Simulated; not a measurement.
Molecular dynamics on a 1×1×1 supercell (3 atoms) of SnS2 (3R-MoS2 type), relaxed with r2SCAN+rVV10. Forces come from r2SCAN in a PAW code: Langevin thermostat and barostat (NPT), 800 K, steps of 1 fs. Computed, non-magnetic; the trajectory is short and the cell small, so nothing here is a converged average. The structure comes from a prototype and may be hypothetical.

```yaml
crystal:
  lattice:
    - [1.7895413988, 1.0331922083, 6.0811431723]
    - [-1.7895413988, 1.0331922083, 6.0811431723]
    - [0.0, -2.0663844167, 6.0811431723]
  atoms:
    - { symbol: Sn, position: [1.6245e-06, 1.6245e-06, 1.6245e-06] }
    - { symbol: S, position: [0.4211326501, 0.4211326501, 0.4211326501] }
    - { symbol: S, position: [0.2455323921, 0.2455323921, 0.2455323921] }
kpoints:
  mp_grid: { grid: [4, 4, 4] }
hamiltonian:
  xc: r2scan
scf:
  occupations: { method: fermi_dirac, width: 0.069 }
md:
  ensemble: npt_langevin
  temperature: 800
  timestep: 1.0
  n_steps: 30
  initial_velocities: maxwell_boltzmann
  seed: 9672
```

Command: `dft run input.yaml --threads 4 --pin off --max-ram 3686MiB --backend cpu --events-out ev --progress --plain --runs-dir out`.

Q: It ran on 4 threads of Arm Neoverse N1 (shared host). About how long did it take, and how much host memory at the peak?

A: About 2.2 min, with a peak of 0.59 GiB.

```tsv
step	t (fs)	T (K)	free energy F from step 0 (meV/atom)	kinetic energy (meV/atom)	pressure (GPa)	volume (Å³/atom)	largest force (eV/Å)
0	0	533	0.0	68.9	1.63	22.49	0.03
1	1	585	0.2	75.6	1.53	22.48	0.10
2	2	515	0.5	66.5	1.44	22.46	0.16
3	3	449	1.0	58.0	1.43	22.43	0.19
4	4	417	1.6	53.8	1.47	22.39	0.23
5	5	420	2.1	54.3	1.53	22.36	0.26
6	6	520	2.7	67.2	1.68	22.32	0.28
7	7	536	3.3	69.3	1.85	22.28	0.30
8	8	543	4.2	70.2	2.07	22.22	0.31
9	9	510	5.4	66.0	2.29	22.15	0.34
10	10	442	6.5	57.1	2.43	22.09	0.37
11	11	492	7.4	63.6	2.62	22.04	0.40
12	12	523	8.1	67.6	2.77	22.01	0.42
13	13	459	8.3	59.4	2.83	21.99	0.43
14	14	431	8.5	55.7	2.91	21.98	0.43
15	15	412	8.7	53.2	3.00	21.96	0.44
16	16	458	8.9	59.2	3.10	21.95	0.44
17	17	461	8.9	59.6	3.12	21.95	0.42
18	18	480	8.7	62.1	3.09	21.96	0.40
19	19	470	8.4	60.7	3.02	21.97	0.38
20	20	543	8.4	70.2	3.01	21.98	0.39
21	21	581	8.3	75.2	2.97	21.98	0.39
22	22	751	8.4	97.1	3.02	21.99	0.38
23	23	720	8.5	93.1	2.93	22.00	0.37
24	24	767	8.8	99.2	2.88	22.01	0.37
25	25	726	9.1	93.8	2.79	22.03	0.44
26	26	682	9.6	88.1	2.71	22.05	0.51
27	27	605	10.4	78.2	2.64	22.06	0.58
28	28	476	11.0	61.5	2.54	22.08	0.63
29	29	364	11.4	47.1	2.39	22.11	0.68
30	30	354	11.8	45.8	2.32	22.13	0.71
```

The temperature goes from 533 K to 354 K in 30 fs. The first value is 2/3 of the setting, since velocities are drawn without the motion of the centre of mass and T is counted over all atoms.

Positions (Å) and forces (eV/Å) at step 30:
```
cell (Å): 1.780 1.028 6.049; -1.780 1.028 6.049; 0.000 -2.055 6.049
Sn  -0.003   0.006   0.060     0.189  -0.121  -0.468
S    0.088  -0.145   7.705    -0.003   0.133  -0.218
S    0.003   0.205   4.458    -0.186  -0.013   0.686
```
